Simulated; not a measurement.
Level of theory: DFT PBE, scalar-relativistic, plane waves, PAW. All cells share a 420 eV cutoff and Γ-centred k meshes spaced about 0.3 Å⁻¹ or finer (0.25 for metals, 2π included). No spin polarisation in the final relaxations.

All energies are static (0 K, no zero-point motion). All come from trial cells, and lower structures may exist.

Question: These unrelaxed guesses for LuH3 are each relaxed within their symmetry. Order them by the energy at which they end, lowest first.
1.

```
Lu H
1.0
     4.79597    0.00000    0.00000
     0.00000    5.50365    0.00000
    -1.84431    0.00000    3.85262
Lu H
2 6
Direct
  0.58537 0.21014 0.47966
  0.58537 0.78986 0.97966
  0.05060 0.51016 0.76752
  0.05060 0.48984 0.26752
  0.34550 0.23523 0.71765
  0.34550 0.76477 0.21765
  0.09385 0.22614 0.03024
  0.09385 0.77386 0.53024
```

2.

```
Lu H
1.0
     3.71032    0.00000    0.00000
    -1.85516    3.21323    0.00000
     0.00000    0.00000    6.70352
Lu H
2 6
Direct
  0.33333 0.66667 0.25000
  0.66667 0.33333 0.75000
  0.00000 0.00000 0.25000
  0.33333 0.66667 0.58300
  0.33333 0.66667 0.91700
  0.00000 0.00000 0.75000
  0.66667 0.33333 0.41700
  0.66667 0.33333 0.08300
```

3.

```
Lu H
1.0
     4.30743    0.00000    0.00000
     0.00000    4.30743    0.00000
     0.00000    0.00000    4.30743
Lu H
2 6
Direct
  0.50000 0.50000 0.50000
  0.00000 0.00000 0.00000
  0.00000 0.50000 0.75000
  0.00000 0.50000 0.25000
  0.25000 0.00000 0.50000
  0.75000 0.00000 0.50000
  0.50000 0.25000 0.00000
  0.50000 0.75000 0.00000
```

Answer: 2 (ends in P6_3/mmc, anti-Na3As type, 0 meV/atom), 3 (ends in Pm-3n, A15 type, 64 meV/atom), 1 (ends in Fmm2, 89 meV/atom).

With hydrogen, zero-point motion can shift such differences by 10 meV/atom or more. With atoms moved at random, P6_3/mmc and Pm-3n came back. Without a clear test, and held by symmetry: Fmm2.

Some candidate types were left out of the draw beforehand, so a known form may be missing.

Timing: 6 of the runs behind this (inputs of 4 to 8 atoms; 1 unconverged or failed) lasted 2.8 to 72 s of wall time each (median 24 s), on one thread of AMD EPYC 9R45 (Zen 5). Launch command: `dft run input.yaml --threads 1 --pin off --max-ram 2560MiB --backend cpu --events-out ev --progress --plain --runs-dir out`. The hosts were shared, so the times are rough. The program was a development build.
